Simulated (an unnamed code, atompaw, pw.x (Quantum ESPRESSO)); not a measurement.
**pw.x on fcc Li: one setting changed**

Potential: PAW, atompaw 4.2.0.5, PBE; core [He], reference 2s1 2p0; waves: 2s (bound): rc 2.90 bohr; 2s channel at 0.55 Ry: rc 3.00 bohr; 2p (bound, empty): rc 3.00 bohr; 2p channel at 1.15 Ry: rc 3.00 bohr; 3d channel at 0.15 Ry: rc 3.00 bohr; 3d channel at 2.3 Ry: rc 3.00 bohr; local part: troulliermartins scheme with l = 3 at 0 Ry, radius 2.35 bohr; core correction: smooth core density matched at 2.80 bohr; augmentation: sinc compensation charge, radius 2.65 bohr; PAW radius 3.00 bohr; waves and projectors: custom rrkj gramschmidtortho.

The reference run (k-mesh 13³, cutoffs 40/400 Ry, Fermi–Dirac 0.01 Ry, mixing_beta 0.4, conv_thr 1e-9, no spin) gives -0.02 GPa at 20.348 Å³/atom, where all-electron LAPW gives -0.05 GPa. This run, with its own iteration cap, changes input_dft to sla+noc, a wrong or extreme entry chosen on purpose.

```
&control
  calculation='scf', prefix='x', pseudo_dir='./', outdir='./tmp', tstress=.true., disk_io='none'
/
&system
  ibrav=0, nat=1, ntyp=1, ecutwfc=40, ecutrho=400, nbnd=7,
  occupations='smearing', smearing='fd', degauss=0.01, input_dft='sla+noc'
/
&electrons
  conv_thr=1e-09, mixing_beta=0.4, electron_maxstep=70
/
ATOMIC_SPECIES
Li 1.0 Li.UPF
CELL_PARAMETERS angstrom
  0.00000000 2.16685863 2.16685863
  2.16685863 0.00000000 2.16685863
  2.16685863 2.16685863 0.00000000
ATOMIC_POSITIONS crystal
Li 0.0000 0.0000 0.0000
K_POINTS automatic
13 13 13 0 0 0
```

```bash
pw.x < Li.scf.in > Li.scf.out
```

**Question.** How does the run end?

**Answer.** It converges in 4 iterations; the free energy moves by +7.76 eV/atom and the pressure by +0.92 GPa. The functional is no longer that of the file, so the result is not meaningful.

```
Exchange-correlation= SLA+NOC
     Message from routine setup:
     using ibrav=0 with symmetry is DISCOURAGED, use correct ibrav instead
     lattice parameter (alat)  =       5.7909  a.u.
     unit-cell volume          =     137.3151 (a.u.)^3
     number of electrons       =         1.00
     number of Kohn-Sham states=            7
     kinetic-energy cutoff     =      40.0000  Ry
     charge density cutoff     =     400.0000  Ry
     scf convergence threshold =      1.0E-09
     Exchange-correlation= SLA+NOC
     number of k points=    84  Fermi-Dirac smearing, width (Ry)=  0.0100
     iteration #  1     ecut=    40.00 Ry     beta= 0.40
     total energy              =      -3.26992730 Ry
     estimated scf accuracy    <       0.00021504 Ry
     iteration #  2     ecut=    40.00 Ry     beta= 0.40
     total energy              =      -3.26997926 Ry
     estimated scf accuracy    <       0.00007860 Ry
     iteration #  3     ecut=    40.00 Ry     beta= 0.40
     total energy              =      -3.26997991 Ry
     estimated scf accuracy    <          2.0E-09 Ry
     iteration #  4     ecut=    40.00 Ry     beta= 0.40
     the Fermi energy is     1.5972 ev
!    total energy              =      -3.26997992 Ry
     estimated scf accuracy    <          4.4E-10 Ry
     smearing contrib. (-TS)   =      -0.00232225 Ry
     convergence has been achieved in   4 iterations
          total   stress  (Ry/bohr**3)                   (kbar)     P=        8.99
     Message from routine punch:
     Nothing written, as per user request (disk_io='none')
```

The run took about 3.9 s on one core of a shared host (Intel(R) Xeon(R) 6975P-C, 192 threads, 1512 GiB, load 44).

Quantum ESPRESSO was version 7.5.
